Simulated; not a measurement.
All numbers below come from DFT PBE, scalar-relativistic, plane waves, PAW. Settings: cutoff 420 eV, Γ-centred meshes spaced at most about 0.3 Å⁻¹ (2π included), Gaussian smearing. No spin polarisation.

These are static total energies at zero pressure.

Compare these two cells of SiGe₂C₃, each relaxed at this level.

1. Space group P6_3mc (No. 186), hexagonal, a = 3.202 Å, c = 15.716 Å. Si is surrounded by 4 C at 1.89–1.94 Å; Ge on its first site has 4 C at 1.97–2.02 Å; Ge on its second site is surrounded by 4 C at 1.97–1.99 Å; C on its first site is surrounded by 3 Si at 1.94 Å and 1 Ge at 2.02 Å; around C on its second site lie 4 Ge at 1.97–1.99 Å; 1 more site not described.

2. Space group P3m1 (No. 156), trigonal, a = 3.204 Å, c = 7.853 Å. Around Si lie 4 C at 1.89–1.94 Å; Ge on its first site has 4 C at 1.97–2.01 Å; Ge on its second site is surrounded by 4 C at 1.97–1.99 Å; C on its first site is surrounded by 3 Si at 1.94 Å and 1 Ge at 2.01 Å; C on its second site has 1 Si at 1.89 Å and 3 Ge at 1.97 Å; 1 more site not described.

Question: Which form is favoured at zero pressure, and by what margin per atom?

Answer: They are level within the accuracy (1 meV/atom apart, with cell 1 the lower in these runs). Cell 1 has space group P6_3mc (No. 186), 11.6 Å³/atom and a gap of 2.10 eV on its mesh; cell 2 has Si and Ge ordered on zinc blende sites, space group P3m1 (No. 156), 11.6 Å³/atom and a gap of 1.47 eV. Even the lower one lies +0.24 eV/atom against the reference forms of the elements (uncorrected), so neither is stable at this level. Both come from invented guesses. Shaken at random and relaxed again, cell 2 came back.

Kohn–Sham gaps at this level usually fall short of measured ones. Cells without such a test can be saddle points.
